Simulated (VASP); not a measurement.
# Si3C (an interface model) in VASP: further runs, part 2 of 2

VASP 6.6.1. The steps go on from the part before.

### Step 3. Relaxation of cell and atoms, PBE

INCAR reads:

```
PREC = Accurate
ENCUT = 600
EDIFF = 1E-6
ISMEAR = 0
SIGMA = 0.05
LREAL = False
LASPH = True
NELM = 60
ALGO = Fast
ISIF = 3
LWAVE = False
LCHARG = False
GGA = PE
IBRION = 2
NSW = 60
EDIFFG = -0.02
LATTICE_CONSTRAINTS = .FALSE. .FALSE. .TRUE.
KPAR = 8
```

KPOINTS reads:

```
regular mesh
0
Gamma
  6 4 2
```

POSCAR reads:

```
Si3C
1.0
    3.4640085065      0.0000000000      0.0000000000
    0.0000000000      4.8988478100      0.0000000000
    0.0000000000      0.0000000000     14.0822453736
Si C
12 4
Direct
    0.0000000000      0.0000000000      0.0000000000
    0.5000000000      0.5000000000      0.1551093519
    0.0000000000      0.2500000000      0.1551093519
    0.5000000000      0.7500000000      0.0000000000
    0.0000000000      0.0000000000      0.3102187038
    0.5000000000      0.5000000000      0.4653280557
    0.0000000000      0.2500000000      0.4653280557
    0.5000000000      0.7500000000      0.3102187038
    0.0000000000      0.0000000000      0.6204374076
    0.5000000000      0.5000000000      0.7153280557
    0.0000000000      0.0000000000      0.8102187038
    0.5000000000      0.5000000000      0.9051093519
    0.0000000000      0.2500000000      0.7153280557
    0.5000000000      0.7500000000      0.6204374076
    0.0000000000      0.2500000000      0.9051093519
    0.5000000000      0.7500000000      0.8102187038
```

Potentials or basis: VASP PAW PBE potentials, release 64 (Si, C).

On the command line:

```
$ cat potpaw_PBE.64/Si/POTCAR potpaw_PBE.64/C/POTCAR > POTCAR
$ mpirun -np 8 vasp_std > vasp.out
```

OUTCAR:

```text
PREC = Accurate
   ENCUT = 600
   EDIFF = 1E-6
   ISMEAR = 0
   LREAL = False
   LASPH = True
   NELM = 60
   ISIF = 3
   GGA = PE
   IBRION = 2
   NSW = 60
   EDIFFG = -0.02

 ion  position               nearest neighbor table
   1  0.000  0.000  0.000-  15 1.81   4 2.12   4 2.12   3 2.50  11 2.67
   2  0.500  0.500  0.155-   3 2.12   3 2.12   8 2.50   4 2.50
   3  0.000  0.250  0.155-   2 2.12   2 2.12   5 2.50   1 2.50
   4  0.500  0.750  0.000-  12 1.81   1 2.12   1 2.12   2 2.50
   5  0.000  0.000  0.310-   8 2.12   8 2.12   3 2.50   7 2.50
   6  0.500  0.500  0.465-   7 2.12   7 2.12  14 2.50   8 2.50
   7  0.000  0.250  0.465-   6 2.12   6 2.12   9 2.50   5 2.50
   8  0.500  0.750  0.310-   5 2.12   5 2.12   2 2.50   6 2.50
   9  0.000  0.000  0.620-  13 1.81  14 2.12  14 2.12   7 2.50  11 2.67
  10  0.500  0.500  0.715-  14 1.81  16 1.81  13 2.12  13 2.12  12 2.67
  11  0.000  0.000  0.810-  13 1.81  15 1.81  16 2.12  16 2.12   9 2.67   1 2.67
  12  0.500  0.500  0.905-   4 1.81  16 1.81  15 2.12  15 2.12  10 2.67
  13  0.000  0.250  0.715-   9 1.81  11 1.81  10 2.12  10 2.12
  14  0.500  0.750  0.620-  10 1.81   9 2.12   9 2.12   6 2.50
  15  0.000  0.250  0.905-   1 1.81  11 1.81  12 2.12  12 2.12
  16  0.500  0.750  0.810-  10 1.81  12 1.81  11 2.12  11 2.12

  LATTYP: Found a simple orthorhombic cell.
 ALAT       =     3.4640085065
 B/A-ratio  =     1.4142135624
 C/A-ratio  =     4.0653033464

  Lattice vectors:

 A1 = (   3.4640085065,   0.0000000000,   0.0000000000)
 A2 = (   0.0000000000,   4.8988478100,   0.0000000000)
 A3 = (   0.0000000000,   0.0000000000,  14.0822453736)

Analysis of symmetry for initial positions (statically):
=====================================================================
 Subroutine PRICEL returns:
 Original cell was already a primitive cell.

 Routine SETGRP: Setting up the symmetry group for a
 simple orthorhombic supercell.

 Subroutine GETGRP returns: Found  2 space group operations
 (whereof  2 operations were pure point group operations)
 out of a pool of  8 trial point group operations.

The static configuration has the point symmetry C_1h.

Analysis of symmetry for dynamics (positions and initial velocities):
[... 181 lines left out ...]
 number of electron      64.0000001 magnetization

 Free energy of the ion-electron system (eV)
  ---------------------------------------------------
  ext. energy  EPLUGINS =         0.00000000
  ---------------------------------------------------
  free energy    TOTEN  =       -91.41467559 eV

  energy without entropy =      -91.41298732  energy(sigma->0) =      -91.41383145

------------------------ aborting loop because EDIFF is reached ----------------------------------------

  FORCE on cell =-STRESS in cart. coord.  units (eV):
  Direction    XX          YY          ZZ          XY          YZ          ZX
  --------------------------------------------------------------------------------------
  -------------------------------------------------------------------------------------
  Total       16.2468020     15.7158351     25.2425563      0.0000000      9.3674411      0.0000000
  in kB      108.9265292    105.3666663    169.2384780      0.0000000     62.8039197      0.0000000
  external PRESSURE =     127.8438912 kB  Pullay stress =       0.0000000 kB
[... 37 lines left out ...]
--------------------------------------- Ionic step        2  -------------------------------------------

 number of electron      64.0000001 magnetization

 E-fermi :   6.7458     XC(G=0):  -9.9949

 val. band max:        6.7349670596   @ k =   0.0000   0.2500   0.5000
 cond. band min:       6.7603092267   @ k =   0.0000   0.5000   0.5000
 fundamental gap:      0.0253421671
 Fermi energy:         6.7458276077

 k-point     1 :       0.0000    0.0000    0.0000
  band No.  band energies     occupation
      1      -8.6816      2.00000
      2      -7.1005      2.00000
      3      -5.8263      2.00000
      4      -5.1689      2.00000
      5      -4.6320      2.00000
      6      -4.3827      2.00000
[... 1138 lines left out ...]
  FREE ENERGIE OF THE ION-ELECTRON SYSTEM (eV)
  ---------------------------------------------------
  free  energy   TOTEN  =       -95.9927877969 eV

  energy  without entropy=      -95.9900871859  energy(sigma->0) =      -95.99143749

[... ionic steps 4 to 26 ...]

--------------------------------------- Ionic step       27  -------------------------------------------

 number of electron      64.0000001 magnetization

------------------------ aborting loop because EDIFF is reached ----------------------------------------
[... 95 lines left out ...]
--------------------------------------- Ionic step       29  -------------------------------------------

 number of electron      64.0000001 magnetization

 Free energy of the ion-electron system (eV)
  ---------------------------------------------------
  ext. energy  EPLUGINS =         0.00000000
  ---------------------------------------------------
  free energy    TOTEN  =       -98.82735109 eV

  energy without entropy =      -98.82490894  energy(sigma->0) =      -98.82613002

 E-fermi :   7.5111     XC(G=0): -10.1992

 val. band max:        7.5034991640   @ k =   0.0000   0.0000   0.0000
 cond. band min:       7.5361423225   @ k =   0.5000   0.0000   0.0000
 fundamental gap:      0.0326431585
 Fermi energy:         7.5110966729

 k-point     1 :       0.0000    0.0000    0.0000
  band No.  band energies     occupation
      1      -7.7198      2.00000
      2      -6.7011      2.00000
      3      -5.4835      2.00000
      4      -4.6341      2.00000
      5      -4.2657      2.00000
      6      -3.7859      2.00000
[... 1088 lines left out ...]
  FREE ENERGIE OF THE ION-ELECTRON SYSTEM (eV)
  ---------------------------------------------------
  free  energy   TOTEN  =       -98.8273510946 eV

  energy  without entropy=      -98.8249089424  energy(sigma->0) =      -98.82613002

 reached required accuracy - stopping structural energy minimisation
```

OSZICAR:

```text
N       E                     dE             d eps       ncg     rms          rms(c)
DAV:   1     0.220490404521E+03    0.22049E+03   -0.29110E+04  1968   0.150E+03
DAV:   2    -0.749207171535E+02   -0.29541E+03   -0.27922E+03  2404   0.220E+02
DAV:   3    -0.991051636535E+02   -0.24184E+02   -0.23732E+02  2559   0.588E+01
[... 259 lines left out ...]
RMM:   5    -0.988273443223E+02   -0.17847E-06   -0.39970E-06  1486   0.932E-03
  28 F= -.98827344E+02 E0= -.98826131E+02  d E =-.153410E-03
       N       E                     dE             d eps       ncg     rms          rms(c)
DAV:   1    -0.988273501867E+02   -0.60428E-05   -0.79820E-04  2216   0.141E-01    0.870E-03
RMM:   2    -0.988273511245E+02   -0.93784E-06   -0.16761E-05  1970   0.195E-02    0.396E-03
RMM:   3    -0.988273510946E+02    0.29931E-07   -0.26346E-06  1225   0.792E-03
  29 F= -.98827351E+02 E0= -.98826130E+02  d E =-.160182E-03
```

CONTCAR:

```text
Si3C
   1.00000000000000
     3.4640085064999999    0.0000000000000000    0.0000000000000000
     0.0000000000000000    4.8988478100000004    0.0000000000000000
     0.0000000000000000    0.0000000000000000   14.3293655869500842
  Si              C
    12     4
Direct
     0.0000000000000000    0.0444699908465995    0.0178133353756927
     0.5000000000000000    0.5482603529606621    0.1810641638138000
     0.0000000000000000    0.2492539131145020    0.1667207519515049
     0.5000000000000000    0.7434476861671995    0.0333606060139126
     0.0000000000000000    0.0481546080200154    0.3143512292441469
     0.5000000000000000    0.5445083499717405    0.4776107732666393
[... 8 lines left out ...]
     0.0000000000000000    0.2413412773289926    0.9021375735748088
     0.5000000000000000    0.7332858263716174    0.8004125963890942

  0.00000000E+00  0.00000000E+00  0.00000000E+00
  0.00000000E+00  0.00000000E+00  0.00000000E+00
  0.00000000E+00  0.00000000E+00  0.00000000E+00
  0.00000000E+00  0.00000000E+00  0.00000000E+00
  0.00000000E+00  0.00000000E+00  0.00000000E+00
  0.00000000E+00  0.00000000E+00  0.00000000E+00
[... 8 lines left out ...]
  0.00000000E+00  0.00000000E+00  0.00000000E+00
  0.00000000E+00  0.00000000E+00  0.00000000E+00
```

Wall time 16 min (8 MPI ranks of Intel Xeon Platinum 8488C (Sapphire Rapids), shared host); peak memory 0.57 GiB.

Results:

```yaml
Free_energy: -98.8274 eV
Relaxed_volume: 15.20 Å³/atom
Relaxed_cell: a = 3.464 Å, b = 4.899 Å, c = 14.329 Å, α = 90.00°, β = 90.00°, γ = 90.00°
Space_group_after_relaxing_to_0.05_Å: Pmn2_1 (No. 31)
Energy_gained_by_relaxing: 463.3 meV/atom
Ionic_steps: 29
Pressure_after_relaxing: -3.7 GPa
Largest_force_after_relaxing: 0.019 eV/Å
Band_gap_on_the_k_mesh: none (metal or under the smearing width)
```

Forces in eV/Å, atoms in the order of the input:
```
Si   0.000  0.006  0.001
Si   0.000 -0.004 -0.013
Si   0.000  0.008  0.004
Si   0.000  0.001 -0.002
Si   0.000  0.007  0.018
Si   0.000  0.007  0.000
Si   0.000  0.000 -0.005
Si   0.000 -0.001 -0.002
Si   0.000 -0.005  0.009
Si   0.000  0.008 -0.006
Si   0.000  0.000  0.010
Si   0.000 -0.003  0.000
C    0.000 -0.001 -0.001
C    0.000 -0.009 -0.004
C    0.000 -0.008  0.001
C    0.000 -0.006 -0.009
```

Step by step:
| step | energy change (eV) | largest force (eV/Å) | pressure (GPa) | volume (Å³) |
| --- | --- | --- | --- | --- |
| 1 | 0.0000 | 14.0071 | 12.78 | 238.97 |
| 2 | -2.8548 | 3.2760 | -7.33 | 257.16 |
| 3 | -4.5781 | 4.1572 | -1.08 | 247.30 |
| 4 | -6.0005 | 2.1426 | -5.02 | 246.15 |
| 5 | -6.0009 | 2.1682 | -5.06 | 246.13 |
| 6 | -6.5684 | 1.4710 | -6.07 | 247.00 |
| 7 | -6.5730 | 1.7705 | -6.11 | 247.08 |
| 8 | -6.9598 | 1.0148 | -6.09 | 247.46 |
| 9 | -7.0294 | 1.0044 | -5.78 | 247.71 |
| 10 | -7.2730 | 0.8298 | -3.92 | 244.15 |
| 11 | -7.2909 | 0.8539 | -3.26 | 243.04 |
| 12 | -7.3680 | 0.4340 | -3.67 | 243.29 |
| 13 | -7.3707 | 0.3385 | -3.62 | 243.26 |
| 14 | -7.3864 | 0.2475 | -3.63 | 243.08 |
| 15 | -7.3868 | 0.2750 | -3.63 | 243.05 |
| 16 | -7.3966 | 0.1531 | -3.71 | 243.22 |
| 17 | -7.3986 | 0.1641 | -3.75 | 243.34 |
| 18 | -7.4048 | 0.1195 | -3.76 | 243.36 |
| 19 | -7.4053 | 0.1355 | -3.76 | 243.36 |
| 20 | -7.4094 | 0.0824 | -3.57 | 242.96 |
| 21 | -7.4094 | 0.0932 | -3.55 | 242.91 |
| 22 | -7.4110 | 0.0733 | -3.65 | 243.11 |
| 23 | -7.4110 | 0.0621 | -3.64 | 243.09 |
| 24 | -7.4120 | 0.0355 | -3.68 | 243.14 |
| 25 | -7.4121 | 0.0496 | -3.70 | 243.16 |
| 26 | -7.4125 | 0.0301 | -3.69 | 243.12 |
| 27 | -7.4125 | 0.0289 | -3.69 | 243.13 |
| 28 | -7.4127 | 0.0236 | -3.71 | 243.17 |
| 29 | -7.4127 | 0.0189 | -3.71 | 243.16 |

Final structure:
```
Si C
1.0
     3.46401    0.00000    0.00000
     0.00000    4.89885    0.00000
     0.00000    0.00000   14.32937
Si C
12 4
Direct
  0.00000 0.04447 0.01781
  0.50000 0.54826 0.18106
  0.00000 0.24925 0.16672
  0.50000 0.74345 0.03336
  0.00000 0.04815 0.31435
  0.50000 0.54451 0.47761
  0.00000 0.24352 0.46208
  0.50000 0.74937 0.32870
  0.00000 0.96376 0.59438
  0.50000 0.47614 0.69431
  0.00000 0.97623 0.80114
  0.50000 0.46374 0.90103
  0.00000 0.23319 0.69507
  0.50000 0.74133 0.59332
  0.00000 0.24134 0.90214
  0.50000 0.73329 0.80041
```

Levels at points of the mesh, in eV from the Fermi level:
| k point | band 29 | band 30 | band 31 | band 32 | band 33 | band 34 | band 35 | band 36 |
| --- | --- | --- | --- | --- | --- | --- | --- | --- |
| (0.00, 0.00, 0.00) | -1.00 | -0.97 | -0.50 | -0.01 | 0.19 | 0.66 | 0.74 | 1.55 |
| (0.50, 0.00, 0.00) | -3.04 | -3.04 | -2.25 | -2.25 | 0.03 | 0.03 | 0.70 | 0.70 |
| (0.00, 0.50, 0.00) | -0.91 | -0.91 | -0.59 | -0.59 | 0.72 | 0.73 | 1.54 | 1.54 |
| (0.50, 0.50, 0.00) | -2.12 | -2.11 | -1.95 | -1.95 | 1.03 | 1.03 | 2.21 | 2.21 |
| (0.00, 0.00, 0.50) | -0.97 | -0.97 | -0.13 | -0.02 | 0.03 | 0.74 | 0.77 | 1.65 |
| (0.50, 0.00, 0.50) | -3.01 | -3.01 | -2.56 | -2.56 | 0.30 | 0.30 | 0.75 | 0.75 |
| (0.00, 0.50, 0.50) | -0.90 | -0.90 | -0.60 | -0.60 | 1.05 | 1.05 | 1.39 | 1.39 |
| (0.50, 0.50, 0.50) | -2.64 | -2.64 | -1.92 | -1.92 | 1.50 | 1.50 | 2.27 | 2.27 |

### Step 4. Electrostatic potential, PBE

This run uses another cell than the first one, of 15.20 Å³/atom, 1.018 times its volume.

INCAR reads:

```
SYSTEM = Si3C
PREC = Accurate
ENCUT = 520
EDIFF = 1E-6
ISMEAR = 0
SIGMA = 0.05
LREAL = .False.
LASPH = .True.
NELM = 60
ALGO = Fast
ISIF = 2
LWAVE = .False.
LCHARG = .True.
GGA = PE
LVHAR = .True.
KPAR = 8
```

KPOINTS reads:

```
regular mesh
0
Gamma
  6 4 2
  0 0 0
```

POSCAR reads:

```
Si3C                                    
1.0
    3.4640085065      0.0000000000      0.0000000000
    0.0000000000      4.8988478100      0.0000000000
    0.0000000000      0.0000000000     14.3293655870
  Si              C             
    12     4
Direct
     0.0000000000000000    0.0444699908465995    0.0178133353756927
     0.5000000000000000    0.5482603529606621    0.1810641638138000
     0.0000000000000000    0.2492539131145020    0.1667207519515049
     0.5000000000000000    0.7434476861671995    0.0333606060139126
     0.0000000000000000    0.0481546080200154    0.3143512292441469
     0.5000000000000000    0.5445083499717405    0.4776107732666393
     0.0000000000000000    0.2435229689021613    0.4620786642008639
     0.5000000000000000    0.7493741487851620    0.3286998100676968
     0.0000000000000000    0.9637574908491728    0.5943818751320674
     0.5000000000000000    0.4761415136849798    0.6943131817428948
     0.0000000000000000    0.9762252111424614    0.8011387149192238
     0.5000000000000000    0.4637385518190282    0.9010284489755797
     0.0000000000000000    0.2331856519396248    0.6950717444441912
     0.5000000000000000    0.7413324580960813    0.5933157916878747
     0.0000000000000000    0.2413412773289926    0.9021375735748088
     0.5000000000000000    0.7332858263716174    0.8004125963890942
```

On the command line:

```
$ cat potpaw_PBE.64/Si/POTCAR potpaw_PBE.64/C/POTCAR > POTCAR
$ mpirun -np 8 vasp_std > vasp.out
```

It took 75 s on 8 MPI ranks of Intel Xeon Platinum 8488C (Sapphire Rapids), shared host; peak memory 0.43 GiB.

Results (log left out):

```yaml
Free_energy: -98.8250 eV
Pressure: -3.7 GPa
Largest_force: 0.019 eV/Å
Band_gap_on_the_k_mesh: none (metal or under the smearing width)
```

Forces on the atoms (eV/Å):
```
Si   0.000  0.006  0.002
Si   0.000 -0.004 -0.013
Si   0.000  0.008  0.004
Si   0.000  0.001 -0.002
Si   0.000  0.007  0.018
Si   0.000  0.006  0.000
Si   0.000  0.000 -0.005
Si   0.000 -0.001 -0.002
Si   0.000 -0.005  0.008
Si   0.000  0.008 -0.006
Si   0.000  0.000  0.010
Si   0.000 -0.003  0.001
C    0.000 -0.001 -0.001
C    0.000 -0.009 -0.004
C    0.000 -0.008  0.000
C    0.000 -0.006 -0.009
```

Stress tensor (GPa, compression positive):
```
-5.29  0.00  0.00
 0.00 -5.75  0.00
 0.00  0.00  0.00
```

Levels at points of the mesh, in eV from the Fermi level:
```
           k point  band 30  band 31  band 32  band 33  band 34  band 35
(0.00, 0.00, 0.00)    -0.97    -0.50    -0.01     0.19     0.66     0.74
(0.50, 0.00, 0.00)    -3.04    -2.25    -2.25     0.02     0.03     0.70
(0.00, 0.50, 0.00)    -0.91    -0.59    -0.59     0.72     0.73     1.54
(0.50, 0.50, 0.00)    -2.11    -1.95    -1.95     1.03     1.03     2.21
(0.00, 0.00, 0.50)    -0.97    -0.13    -0.02     0.03     0.74     0.77
(0.50, 0.00, 0.50)    -3.01    -2.56    -2.56     0.30     0.30     0.75
(0.00, 0.50, 0.50)    -0.90    -0.60    -0.60     1.05     1.05     1.39
(0.50, 0.50, 0.50)    -2.64    -1.92    -1.92     1.50     1.50     2.27
```

### Step 5. Summary

| task | cell | cutoff (eV) | gap on the mesh (eV) | pressure (GPa) | largest force (eV/Å) |
| --- | --- | --- | --- | --- | --- |
| electrostatic potential | Pm, 14.94 Å³/atom | 520 | none | 12.8 | 14.01 |
| relaxation of cell and atoms | relaxed | 600 | none | -3.7 | 0.02 |
| electrostatic potential | Pm, 15.2 Å³/atom | 520 | none | -3.7 | 0.02 |

Alike in all rows: level PBE; potentials or basis VASP PAW PBE potentials, release 64 (Si, C); no spin polarisation; k mesh 6 × 4 × 2; smearing gaussian 0.05 eV.

Absolute energies hang on the potentials; compare differences alone.
